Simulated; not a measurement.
Molecular dynamics on a 1×1×1 supercell (3 atoms) of PtS2 (CdCl2 type), relaxed with r2SCAN+rVV10. Forces come from PBEsol in a PAW code: Langevin thermostat and barostat (NPT), 1300 K, steps of 1.5 fs. Classical nuclei, no spin polarisation; a few dozen steps show the first response, not equilibrium. The structure comes from a prototype and may be hypothetical.

```yaml
crystal:
  lattice:
    - [1.7644429028, 1.0187015849, 5.5230462124]
    - [-1.7644429028, 1.0187015849, 5.5230462124]
    - [0.0, -2.0374031698, 5.5230462124]
  atoms:
    - { symbol: Pt, position: [0.0, 0.0, 0.0] }
    - { symbol: S, position: [0.258304787, 0.258304787, 0.258304787] }
    - { symbol: S, position: [0.741695213, 0.741695213, 0.741695213] }
kpoints:
  mp_grid: { grid: [4, 4, 4] }
hamiltonian:
  xc: pbesol
scf:
  occupations: { method: fermi_dirac, width: 0.112 }
md:
  ensemble: npt_langevin
  temperature: 1300
  timestep: 1.5
  n_steps: 20
  initial_velocities: maxwell_boltzmann
  seed: 3507
```

Run as `dft run input.yaml --threads 4 --pin off --max-ram 3686MiB --backend cpu --events-out ev --progress --plain --runs-dir out`. Wall time 36 s on 4 threads of Arm Neoverse N1, with other jobs on the host, load about 0.9 per core; peak host memory 0.42 GiB.

```csv
step,t (fs),T (K),free energy F from step 0 (meV/atom),kinetic energy (meV/atom),pressure (GPa),volume (Å³/atom),largest force (eV/Å)
0,0,867,0.0,112.0,-0.39,19.85,0.23
1,1.5,1091,-0.5,141.0,0.57,19.85,0.18
2,3,1046,1.1,135.2,1.47,19.83,0.30
3,4.5,1084,5.0,140.1,2.48,19.82,0.47
4,6,1065,11.4,137.6,3.51,19.82,0.72
5,7.5,1079,20.0,139.4,4.48,19.83,0.96
6,9,1002,30.6,129.5,5.23,19.86,1.19
7,10.5,1011,43.1,130.6,5.96,19.90,1.41
8,12,814,56.8,105.3,6.46,19.95,1.62
9,13.5,643,70.2,83.1,6.79,19.99,1.81
10,15,764,83.9,98.8,7.19,20.06,2.00
11,16.5,873,99.2,112.8,7.54,20.14,2.19
12,18,691,113.7,89.3,7.59,20.23,2.35
13,19.5,597,125.4,77.2,7.47,20.33,2.51
14,21,493,134.7,63.7,7.22,20.43,2.62
15,22.5,484,142.5,62.6,6.99,20.51,2.70
16,24,425,148.4,54.9,6.65,20.60,2.75
17,25.5,298,150.5,38.5,6.14,20.69,2.77
18,27,236,146.8,30.5,5.34,20.80,2.70
19,28.5,350,139.0,45.2,4.41,20.93,2.57
20,30,384,130.9,49.6,3.48,21.05,2.42
```

The temperature starts at 867 K, is lowest at step 18 (236 K, 27 fs) and ends at 384 K. The thermostat hasn't had time to restore it. The atoms start on their lattice sites with kinetic energy alone, so much of it first passes into potential energy. The first value is 2/3 of the setting, since velocities are drawn without the motion of the centre of mass and T is counted over all atoms.

Positions (Å) and forces (eV/Å) at step 20:
```
cell (Å): 1.799 1.039 5.632; -1.799 1.039 5.632; 0.000 -2.077 5.632
Pt   0.008  -0.001  -0.034    -1.231  -0.339   0.205
S   -0.106  -0.163   4.459     0.688   2.035  -1.109
S   -0.084   0.131  12.376     0.543  -1.696   0.904
```
